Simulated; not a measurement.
**Stability checks on a candidate for BeH₂**

The structure comes from a generated guess, relaxed at this level; another structure or a mixture of phases may lie lower.

Computed with DFT PBE, scalar-relativistic, plane waves, PAW. The final run on the 9-atom cell used 420 eV, a Γ-centred 6×6×6 mesh, 0.02 eV smearing and no spin polarisation.

Space group P3_121 (No. 152). a = 4.212 Å, b = 4.212 Å, c = 4.577 Å, α = 90.00°, β = 90.00°, γ = 120.00°
```csv
atom,site,symmetry,x,y,z
Be,3b,.2.,0.0000,0.4736,0.1667
H,6c,1,0.8834,0.6147,0.4008
```

Energies over the elements count from the elements' standard structures at the same level (H₂ as a molecule), with no fitted energy shifts.

Q: These tests were run: energy against the elements; phonons on a 2×2×2 q mesh; elastic tensor. What do they show?

A:

```tsv
test	result
energy against the elements	−0.033 eV/atom
phonons on a 2×2×2 q mesh	no imaginary mode on the mesh
elastic tensor	least eigenvalue 19 GPa
```

It fails none of these tests. Whether a mixture of other phases lies lower isn't tested here.

With hydrogen, zero-point motion can shift formation energies by some tens of meV/atom. The run for the phonons used a 6×6×6 k mesh. The run for the elastic tensor used a 6×6×6 k mesh.

Wall-clock times, where recorded: PBE single point (9 atoms), 1.7 s; PBE cell relaxation (9 atoms), 10 s; PBE elastic-constant run (9 atoms), 2.3 min; PBE phonon run, 3.8 min. They ran on one thread of Intel Xeon Platinum 8488C (Sapphire Rapids). Each time covers all that its run computed. The hosts were shared, and the program was a development build.
